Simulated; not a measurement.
The elements of this relaxed trial crystal are hidden behind letters.

```
lattice vectors (Å)
   2.1704    1.2531    7.0912
  -2.1704    1.2531    7.0912
   0.0000   -2.5062    7.0912
fractional positions
X 0.0000 0.0000 0.0000
Z 0.5000 0.5000 0.5000
Q 0.2520 0.2520 0.2520
Q 0.7480 0.7480 0.7480
```

Computed with DFT PBE, scalar-relativistic, plane waves, PAW. Cutoff 420 eV, Γ-centred 12×12×12 mesh (4-atom cell), Gaussian smearing of 0.10 eV, no spin polarisation.

| Item | Value |
| --- | --- |
| Space group | R-3m (No. 166) |
| Conventional cell | a = 4.341 Å, c = 21.274 Å |
| Volume per atom | 28.93 Å³ |
| Density | 8.15 g/cm³ |
| Energy over the elements | −0.14 eV/atom |
| Gap on the 12×12×12 mesh of the 4-atom cell | 0 eV (a metal) |

Energies are uncorrected and count from the elements' standard states at the same level.

**Question.** X is a d-block element of period 5, Z is a d-block element of period 6 and Q is a p-block element of period 5. Which elements are they?

**Answer.** X = Cd, Z = Hg, Q = Te, so the formula is CdHgTe2. Density times volume gives a mean mass of 8.15 × 28.93/1.6605 = 142.0 u per atom, and this set has 142.1 u. Around Cd lie 6 Te at 3.05 Å; Hg is surrounded by 6 Te at 3.09 Å; around Te lie 3 Cd at 3.05 Å and 3 Hg at 3.09 Å. Other sets within the hints have nearly the same mass, so mass alone doesn't settle it; this one was computed.

Spin–orbit coupling, which can matter for Hg and Te, is left out. Symmetry constrained the relaxation, so the result can be a saddle point. Another cell of CdHgTe2 relaxed alike, in P-4m2, lies 172 meV/atom lower, so this cell isn't the stable form at this level.

Wall-clock times with 4 atoms in the input, where recorded: PBE single point, 4 s; PBE cell relaxation (2 runs), 2 to 2.2 min each. They ran on one thread of Intel Xeon 6975P-C (Granite Rapids). Launch command: `dft run input.yaml --threads 1 --pin off --max-ram 2560MiB --backend cpu --events-out ev --progress --plain --runs-dir out`. Each time covers all that its run computed. The hosts were shared, and the program was a development build.
